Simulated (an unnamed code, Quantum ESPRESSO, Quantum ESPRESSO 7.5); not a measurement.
# tetragonal CuI, 1 layer: capacitance across a vacuum gap

Aim: potential against charge for tetragonal CuI, 1 layer facing a metal electrode, and the capacitance that follows.

Method: plane-wave DFT, PBEsol, GBRV ultrasoft pseudopotentials (geometry by the unnamed code with PAW datasets; geometry under PBE), in Quantum ESPRESSO 7.5.

## Step 1: The starting structure

The cell holds 4 atoms: 2 I and 2 Cu. Its edges and angles: a = 4.200 Å, b = 4.200 Å, c = 19.375 Å, α = 90.0°, β = 90.0°, γ = 90.0°. It derives from CuI. Vacuum lies along c.

## Step 2: Relaxation with the unnamed code

The geometry comes first, from a plane-wave PAW code, so that the later runs on this slab share one structure.

Contents of input.yaml:

```yaml
crystal:
  lattice:
    - [4.2, 0.0, 0.0]
    - [0.0, 4.2, 0.0]
    - [0.0, 0.0, 19.374988]
  atoms:
    - { symbol: I, position: [0.5, 0.0, 0.4129034815] }
    - { symbol: Cu, position: [0.0, 0.0, 0.5] }
    - { symbol: Cu, position: [0.5, 0.5, 0.5] }
    - { symbol: I, position: [0.0, 0.5, 0.5870965185] }
kpoints:
  mp_grid: { grid: [8, 8, 1] }
hamiltonian:
  xc: pbe
scf:
  occupations: { method: fermi_dirac, width: 0.05 }
  convergence: { dr2_threshold: 1.0e-08 }
efield:
  axis: 3
  dipole_correction: true
  ramp_position: 0.97
  ramp_width: 0.04
relax:
  f_tol: 0.01
  cell: { fix: [c, alpha, beta] }
output:
  write_potential: true
  write_density: true
  volumetric_format: npy
```

On the command line:

```sh
$ dft run input.yaml --threads 4 --pin off --max-ram 8192MiB --backend cpu --events-out ev --progress --plain --runs-dir out
```

Numbers of over 12 decimals in the logs are rounded to 6 here.

Output:

```text
Warning: relax.cell: scf.convergence.dr2_threshold = 1e-8 eV is looser than the 4e-10 eV advised for a relaxation that steers and ends on the stress (1e-10 eV for each atom of the cell: 4). What an SCF threshold leaves in a stress goes as its square root, and in the free energy as the threshold itself, and one threshold admits the most on a small cell: [figures from the program's tests cut] Set scf.convergence.dr2_threshold to 4e-10 eV or tighter. The threshold is an SCF's pass mark: one that does not reach it within its budget of iterations ends unconverged, or closes short of it on a stop that the run arms, and scf.convergence.dr2_threshold's page says what that costs each kind of run
Engine: dft, aarch64-unknown-linux-gnu
Pseudopotentials: kind: paw
Pseudopotential: I, paw, valence charge 17, recommended cutoff 420 eV (normal), I.paw
Pseudopotential: Cu, paw, valence charge 19, recommended cutoff 420 eV (normal), Cu.paw
Functional definition: PBE
  parameter kappa = 0.804
  parameter beta = 0.066725
  exchange = pbe_x(kappa = kappa, mu = beta*pi^2/3)
  correlation = pbe_c(beta = beta)
Crystal: 4 atoms, lattice volume = 341.775 Å³
Basis set: ecut = 420 eV, 6613 PW (Γ), exchange–correlation on 60×60×270 points (8 copies of the dense FFT grid, shifted against one another)
Bands: 44, of which v1, the nominal top of the filled ones, is band 36 counted from 1 (35 counted from 0)
Symmetry: 8 space group operations
k-points: 15 of 64
Non-local potential: I, projectors of the file, l = 0: 2, l = 1: 2, l = 2: 2, l = 3: 2
Non-local potential: Cu, projectors of the file, l = 0: 3, l = 1: 2, l = 2: 3, l = 3: 1
PAW form: soft (Blöchl's): semilocal exchange-correlation on the pseudo side does not see the compensation charge
PAW one-centre angular grid: I, 590 points (default); XC on 64 Gauss nodes
PAW one-centre angular grid: Cu, 590 points (default); XC on 64 Gauss nodes
Initial density: superposition of atomic densities (neutral atoms: chi_scale 0, normalization atom), corrected by the library's trained network
Initial wavefunctions: pseudopotential atomic-orbital guess
Functional: x = pbe(κ = 0.804, μ = 0.219515), c = pbe(β = 0.066725)
SCF iter   1: F=—  HF=-28276.695312 eV  |F-HF|=—  |Δ(HF+E_count)|=         —  Δρ=9.34e-4  dr2=4.34e-3  ethr=1.77e-3  p=-0.000 e·Å  D=-2.41e-5 V/Å  ΔV_dip=0.00 eV  dr2_dipole=8.61e-8  V_vac-E_F(+/−)=3.82/3.82 eV  ⟨swp⟩=12.5  Hψ=3457  notcnv=0  defer=2
efield: sawtooth ramp at fractional position 0.9700 (set: `efield.ramp_position`, or a place that a band, a saddle search or an elastic batch's reference lends), width 0.0400; the density the first Hamiltonian is built on has a dipole p = -0.000 e·Å; the dipole correction subtracts the counter field D = -2.41e-5 V/Å, which shifts the + side's vacuum level by +0.00 eV against the − side's; the planar-averaged density in the ramp window peaks in size at 1.5e-5 e/Å³
preconditioner: auto → Resta (q_TF=auto, 2.105 Å⁻¹)  ε∞=3.1  [insulator: Δε(μ)=2.072 eV  Ē_g=8.302 eV  σ=0.050 eV  W_gap=1.00  n_scr=48 (ndim 8)  ℏωp=12.1 eV  f_vac=0.682  D(μ)=0.00/eV (n_scr^D=0)  ε∞_Penn≈3.1  vacuum switching on, ρ_ref=5.0e-3 e/Å³]
SCF iter   2: F=—  HF=-28276.702114 eV  |F-HF|=—  |Δ(HF+E_count)|=   6.80e-3  Δρ=1.19e-3  dr2=3.77e-3  ethr=6.03e-6  p=0.000 e·Å  D=3.73e-5 V/Å  ΔV_dip=-0.00 eV  dr2_dipole=7.13e-8  V_vac-E_F(+/−)=3.81/3.81 eV  ⟨swp⟩=3.5  Hψ=1465  notcnv=0  defer=35
SCF iter   3: F=—  HF=-28276.701581 eV  |F-HF|=—  |Δ(HF+E_count)|=   5.33e-4  Δρ=3.71e-4  dr2=9.65e-4  ethr=5.24e-6  p=0.000 e·Å  D=7.22e-6 V/Å  ΔV_dip=-0.00 eV  dr2_dipole=8.06e-9  V_vac-E_F(+/−)=3.80/3.80 eV  ⟨swp⟩=2.0  Hψ=809  notcnv=0  defer=35
SCF iter   4: F=—  HF=-28276.701668 eV  |F-HF|=—  |Δ(HF+E_count)|=   8.67e-5  Δρ=5.01e-4  dr2=5.84e-4  ethr=1.34e-6  p=-0.000 e·Å  D=-7.75e-6 V/Å  ΔV_dip=0.00 eV  dr2_dipole=9.88e-11  V_vac-E_F(+/−)=3.77/3.77 eV  ⟨swp⟩=2.0  Hψ=847  notcnv=0  defer=35
SCF iter   5: F=—  HF=-28276.701692 eV  |F-HF|=—  |Δ(HF+E_count)|=   2.43e-5  Δρ=1.10e-4  dr2=7.67e-5  ethr=8.11e-7  p=-0.000 e·Å  D=-1.56e-5 V/Å  ΔV_dip=0.00 eV  dr2_dipole=8.94e-12  V_vac-E_F(+/−)=3.75/3.75 eV  ⟨swp⟩=2.0  Hψ=886  notcnv=0  defer=35
SCF iter   6: F=—  HF=-28276.701691 eV  |F-HF|=—  |Δ(HF+E_count)|=   1.41e-6  Δρ=5.13e-5  dr2=8.70e-6  ethr=1.07e-7  p=-0.000 e·Å  D=-2.40e-5 V/Å  ΔV_dip=0.00 eV  dr2_dipole=3.63e-9  V_vac-E_F(+/−)=3.75/3.75 eV  ⟨swp⟩=2.1  Hψ=837  notcnv=0  defer=35
SCF iter   7: F=—  HF=-28276.701688 eV  |F-HF|=—  |Δ(HF+E_count)|=   3.20e-6  Δρ=1.65e-5  dr2=6.91e-7  ethr=1.21e-8  p=0.000 e·Å  D=4.35e-6 V/Å  ΔV_dip=-0.00 eV  dr2_dipole=1.58e-8  V_vac-E_F(+/−)=3.75/3.75 eV  ⟨swp⟩=2.1  Hψ=895  notcnv=0  defer=42
SCF iter   8: F=—  HF=-28276.701688 eV  |F-HF|=—  |Δ(HF+E_count)|=   2.41e-8  Δρ=2.45e-6  dr2=7.29e-8  ethr=9.60e-10  p=-0.000 e·Å  D=-2.71e-5 V/Å  ΔV_dip=0.00 eV  dr2_dipole=7.06e-9  V_vac-E_F(+/−)=3.75/3.75 eV  ⟨swp⟩=2.1  Hψ=844  notcnv=0  defer=42
SCF iter   9: F=—  HF=-28276.701688 eV  |F-HF|=—  |Δ(HF+E_count)|=  3.71e-10  Δρ=1.43e-6  dr2=2.45e-8  ethr=1.01e-10  p=-0.000 e·Å  D=-1.10e-5 V/Å  ΔV_dip=0.00 eV  dr2_dipole=4.81e-10  V_vac-E_F(+/−)=3.75/3.75 eV  ⟨swp⟩=2.3  Hψ=931  notcnv=0  defer=42
SCF iter  10: F=-28276.701688 eV  HF=-28276.701688 eV  |F-HF|=8.73e-11  |Δ(HF+E_count)|=   9.81e-9  Δρ=4.69e-7  dr2=5.81e-10  ethr=1.39e-11  p=-0.000 e·Å  D=-1.47e-5 V/Å  ΔV_dip=0.00 eV  dr2_dipole=1.25e-11  V_vac-E_F(+/−)=3.75/3.75 eV  ⟨swp⟩=9.1  Hψ=3936  notcnv=0
SCF 1 converged in 10 iterations: F = -28276.701688 eV  dr2 = 5.81e-10
  greatest PAW one-centre occupation: 1.000 electrons in one spin orbital (limit 2), on the Cu atom at site 1 (counted from 0), in its partial waves of l = 0
relax step   1: F+E_penalty+E_count = -28276.70168774 eV  Δ(F+E_penalty+E_count) = +0.000e0 eV  max|allowed force component| = 1.830e-1 eV/Å  Δτ_max = 0.0000 Å  P = -0.381 GPa  Ω = 341.775 Å³  fix = [c, alpha, beta]  reactions: c -0.290 GPa  (10 SCF iters, accepted)
Crystal: 4 atoms, lattice volume = 336.168 Å³
Basis set: ecut = 420 eV, 6505 PW (Γ), exchange–correlation on 60×60×270 points (8 copies of the dense FFT grid, shifted against one another)
Initial density: handed on by an earlier stage of this run
Initial wavefunctions: those handed on with the density
iter 1 solved again at ethr=8.69e-6 eV; its pass at ethr=3.10e-3 eV (dr2=6.26e-3 eV) is discarded
[...]
SCF iter   5: F=—  HF=-28276.716943 eV  |F-HF|=—  |Δ(HF+E_count)|=   8.47e-7  Δρ=1.44e-5  dr2=7.84e-7  ethr=8.88e-9  p=-0.000 e·Å  D=-1.44e-5 V/Å  ΔV_dip=0.00 eV  dr2_dipole=1.32e-11  V_vac-E_F(+/−)=3.67/3.67 eV  ⟨swp⟩=2.1  Hψ=920  notcnv=0
SCF iter   6: F=—  HF=-28276.716944 eV  |F-HF|=—  |Δ(HF+E_count)|=   1.82e-7  Δρ=2.53e-6  dr2=3.13e-8  ethr=1.09e-9  p=-0.000 e·Å  D=-1.54e-5 V/Å  ΔV_dip=0.00 eV  dr2_dipole=7.47e-12  V_vac-E_F(+/−)=3.67/3.67 eV  ⟨swp⟩=2.3  Hψ=928  notcnv=0
SCF iter   7: F=-28276.716944 eV  HF=-28276.716944 eV  |F-HF|=2.69e-9  |Δ(HF+E_count)|=   5.17e-8  Δρ=8.69e-7  dr2=2.82e-9  ethr=1.39e-11  p=-0.000 e·Å  D=-1.36e-5 V/Å  ΔV_dip=0.00 eV  dr2_dipole=8.48e-11  V_vac-E_F(+/−)=3.67/3.67 eV  ⟨swp⟩=8.9  Hψ=3964  notcnv=0
SCF 3 converged in 7 iterations: F = -28276.716944 eV  dr2 = 2.82e-9
relax step   3: F+E_penalty+E_count = -28276.71694365 eV  Δ(F+E_penalty+E_count) = -4.053e-3 eV  max|allowed force component| = 2.997e-2 eV/Å  Δτ_max = 0.0213 Å  P = -0.018 GPa  Ω = 332.942 Å³  energy of the carried Pulay correction = +8.311e-4 eV  fix = [c, alpha, beta]  reactions: c +0.047 GPa  (7 SCF iters, accepted)
[...]
relax step   4: F+E_penalty+E_count = -28276.71833248 eV  Δ(F+E_penalty+E_count) = -1.389e-3 eV  max|allowed force component| = 1.425e-3 eV/Å  Δτ_max = 0.0141 Å  P = -0.011 GPa  Ω = 329.886 Å³  energy of the carried Pulay correction = +1.124e-3 eV  fix = [c, alpha, beta]  reactions: c +0.000 GPa  (7 SCF iters, accepted)
Initial wavefunctions: pseudopotential atomic-orbital guess (no wavefunctions were taken with the density)
iter 1 solved again at ethr=6.67e-6 eV; its pass at ethr=3.10e-3 eV (dr2=4.80e-3 eV) is discarded
SCF iter   1: F=—  HF=-28276.716961 eV  |F-HF|=—  |Δ(HF+E_count)|=         —  Δρ=3.44e-5  dr2=6.58e-7  ethr=6.67e-6  p=-0.000 e·Å  D=-1.45e-5 V/Å  ΔV_dip=0.00 eV  dr2_dipole=3.39e-11  V_vac-E_F(+/−)=3.67/3.67 eV  ⟨swp⟩=3.2  Hψ=4736  notcnv=0
efield: sawtooth ramp at fractional position 0.9700 (set: `efield.ramp_position`, or a place that a band, a saddle search or an elastic batch's reference lends), width 0.0400; the density the first Hamiltonian is built on has a dipole p = -0.000 e·Å; the dipole correction subtracts the counter field D = -1.45e-5 V/Å, which shifts the + side's vacuum level by +0.00 eV against the − side's; the planar-averaged density in the ramp window peaks in size at 1.4e-5 e/Å³
eigensolver tolerance schedule: the retry pair's looser diagonalisation over-reported the residual by 7300.46 of it (diagonalisation noise at an unbounded share of the residual, at the tolerance the schedule requests for it); recorded, not acted on — ethr = c·dr2/N_el stays at c = 1.0e-1
preconditioner: auto → Resta (q_TF=auto, 2.117 Å⁻¹)  ε∞=3.1  [insulator: Δε(μ)=2.107 eV  Ē_g=8.454 eV  σ=0.050 eV  W_gap=1.00  n_scr=48 (ndim 8)  ℏωp=12.3 eV  f_vac=0.677  D(μ)=0.00/eV (n_scr^D=0)  ε∞_Penn≈3.1  vacuum switching on, ρ_ref=5.2e-3 e/Å³]
SCF iter   2: F=—  HF=-28276.717094 eV  |F-HF|=—  |Δ(HF+E_count)|=   1.33e-4  Δρ=5.34e-5  dr2=5.81e-6  ethr=9.14e-10  p=-0.000 e·Å  D=-1.35e-5 V/Å  ΔV_dip=0.00 eV  dr2_dipole=2.89e-13  V_vac-E_F(+/−)=3.67/3.67 eV  ⟨swp⟩=3.7  Hψ=1677  notcnv=0
SCF iter   3: F=—  HF=-28276.717094 eV  |F-HF|=—  |Δ(HF+E_count)|=   3.22e-7  Δρ=3.55e-5  dr2=2.34e-6  ethr=9.14e-10  p=-0.000 e·Å  D=-1.34e-5 V/Å  ΔV_dip=0.00 eV  dr2_dipole=5.89e-14  V_vac-E_F(+/−)=3.67/3.67 eV  ⟨swp⟩=2.9  Hψ=1329  notcnv=0
SCF iter   4: F=-28276.717093 eV  HF=-28276.717093 eV  |F-HF|=7.15e-9  |Δ(HF+E_count)|=   8.18e-7  Δρ=2.48e-6  dr2=3.68e-9  ethr=1.39e-11  p=-0.000 e·Å  D=-1.32e-5 V/Å  ΔV_dip=0.00 eV  dr2_dipole=1.07e-14  V_vac-E_F(+/−)=3.67/3.67 eV  ⟨swp⟩=13.4  Hψ=5324  notcnv=0
SCF 5 converged in 4 iterations: F = -28276.717093 eV  dr2 = 3.68e-9
relax step   5: F+E_penalty+E_count = -28276.71709320 eV  Δ(F+E_penalty+E_count) = +1.239e-3 eV  max|allowed force component| = 1.493e-3 eV/Å  Δτ_max = 0.0000 Å  P = -0.009 GPa  Ω = 329.886 Å³  fix = [c, alpha, beta]  reactions: c +0.002 GPa  stress off target by 1.49e-2 GPa on what of the cell is left free  SCF on the basis re-selected at this cell (its energy is not comparable with the rows above)  (4 SCF iters)
basis re-selected at this cell: Δ(F+E_penalty+E_count) = +1.239e-3 eV, ΔP = +0.002 GPa vs the last step (what re-selecting the basis moved, of the pressure what is left beyond the Pulay correction that the steps carried, after the strain that the cell walked since its last selection, with what the two solves' SCF thresholds leave and, on support functions, any second-order correction that the steps lacked; it is no m [...]
WARN: The output density's exchange-correlation potential varies sharply where the density is thin. Do not read a vacuum level from v_tot or v_xc, or from such a field of the output density. On a cell that repeats whose density bears no net charge and no dipole along the vacuum's axis use v_es (v_loc + v_h of the components); under efield.dipole_correction with no amplitude use v_es + v_field, which holds any externa [...]
SCF converged after 4 iterations
Free energy (F): -28276.717093 eV
Harris-Foulkes:  -28276.717093 eV  (|F-HF|=7.15e-9)
Internal energy: -28276.717093 eV  (E = F + TS)
E sigma→0 (E₀):  -28276.717093 eV
Fermi energy:    0.590822 eV
Dipole field:    D = -0.000013 V/Å  (p = -0.000024 e·Å, saw-weighted, corrected)
Work function:   Φ+ = 3.6667 eV   Φ− = 3.6665 eV
Levels:          The Fermi level and band energies are counted from a zero that moves with the ramp; work functions are not
--- Per-component energies (eV) ---
  E_band       = -2339.544344
  E_kinetic    = 978.188992
  E_local      = -68009.126349  (includes V_loc(G=0)·N_el)
  E_nonlocal   = 626.030733
  E_hartree    = 33165.028069
  E_xc         = -430.655529
  E_vxc        = -482.232552  (∫ρ·V_xc dr)
  E_paw        = -12983.097903  (= ΣΔE_a)
  E_vpaw       = -1782.460257  (= ΣTr[D̂ρ^β])
  E_aug_tail   = 0.000534  (compensation charges beyond the density's cutoff)
  E_efield     = 0.000000  (sawtooth field / dipole correction)
  E_vefield    = 0.000186  (∫n·V_field dr)
  E_ewald      = 18376.914360
  E_smearing   = -0.000000  (= −TS)
  E_closure    = 0.000000  (closes the sum)
  Σ components = -28276.717093   (vs F -28276.717093, Δ=0.00e0)
--- Forces (eV/Å), atoms counted from 1 ---
  atom   1  I      0.00000000     0.00000000    -0.00149275
  atom   2  Cu     0.00000000     0.00000000     0.00000261
  atom   3  Cu     0.00000000     0.00000000     0.00000261
  atom   4  I      0.00000000     0.00000000     0.00148782
  max |Σ_I F_I| component: 2.97e-7 eV/Å
--- Stress (GPa, compression-positive) ---
       -0.014887       0.000000      -0.000000
        0.000000      -0.014887       0.000000
       -0.000000       0.000000       0.002316
  P = ⅓ Tr σ = -0.0092 GPa (-0.092 kbar)
--- Band table (eV; the first three rows and the last of 15) ---
  k-point 0: bands = [... 32 lower, -1.4505, -1.4446, -0.5108, -0.5108, 1.5960, 2.7353, 2.9585, 3.9662, ... 4 higher]
  k-point 1: bands = [... 32 lower, -1.3652, -1.3256, -0.7621, -0.5221, 1.9052, 2.7560, 3.5349, 3.8875, ... 4 higher]
  k-point 2: bands = [... 32 lower, -1.2385, -1.2040, -1.0813, -0.5642, 2.3734, 2.4950, 3.7857, 4.4030, ... 4 higher]
  k-point 14: bands = [... 32 lower, -1.9456, -1.9456, -1.3364, -1.3364, 2.8896, 2.8896, 3.0399, 3.0399, ... 4 higher]
--- Relaxed structure (4 steps of the walk, 4 accepted, 1 SCFs on fresh bases) ---
  F+E_penalty+E_count = -28276.71709320 eV   max|allowed force component| = 1.493e-3 eV/Å   (the final SCF, on the basis selected at the relaxed cell)
  cell:  # Å, volume = 329.8857 Å³
    - [4.126302, 0, 0]
    - [0, 4.126302, 0.0]
    - [0, 0.0, 19.374988]
  atoms:
    - { symbol: I, position: [0.500000, 0, 0.412488] }
    - { symbol: Cu, position: [0, 0, 0.500000] }
    - { symbol: Cu, position: [0.500000, 0.500000, 0.500000] }
    - { symbol: I, position: [0, 0.500000, 0.587512] }
```

Run time: 39 s. Hardware: 4 threads of Arm Neoverse N1, shared host; peak memory 0.73 GiB.

Step by step:

| step | energy less that of the first step (eV) | largest force component (eV/Å) | pressure (GPa) | volume (Å³) |
| --- | --- | --- | --- | --- |
| 1 | 0.0000 | 0.1830 | -0.38 | 341.77 |
| 2 | -0.0112 | 0.1034 | 0.03 | 336.17 |
| 3 | -0.0153 | 0.0300 | -0.02 | 332.94 |
| 4 | -0.0166 | 0.0014 | -0.01 | 329.89 |
| 5* | -0.0154 | 0.0015 | -0.01 | 329.89 |

Relaxation steps marked * repeat the geometry before them on a plane-wave basis chosen anew for their cell, so energy and pressure can jump there.

| cell as run | before | after | change |
| --- | --- | --- | --- |
| a (Å) | 4.200 | 4.126 | -1.8 % |
| b (Å) | 4.200 | 4.126 | -1.8 % |

Final coordinates:

```xyz
4
Lattice="4.1263 0.0000 0.0000 0.0000 4.1263 0.0000 0.0000 0.0000 19.3750" Properties=species:S:1:pos:R:3
I     2.0632    0.0000    7.9919
Cu    0.0000    0.0000    9.6875
Cu    2.0632    2.0632    9.6875
I     0.0000    2.0632   11.3830
```

Read from the output:

* free energy: -28276.7171 eV
* Fermi energy: 0.5908 eV
* gap by band count: 2.107 eV
* symmetry operations: 8
* dipole along the normal: -2.43e-5 e·Å
* vacuum level at the upper face over a Fermi level inside the gap: 3.667 eV
* vacuum level at the lower face over a Fermi level inside the gap: 3.666 eV

(Continued in part 2 of 4.)

[Logs are printed without paths, hosts, clocks, repeated set-up lines and the standing remarks that a program may print on its own settings, such as how far it seeks lower states.]

[Hosts, paths, dates, database ids (printed as entryN), source tags and the programs' standing remarks are cut or masked in the printed files.]

[Maps of the electrostatic potential energy from the unnamed code leave out the sawtooth potential of an applied field or a dipole correction, so their vacuum need not be flat; planar profiles and work functions include it.]
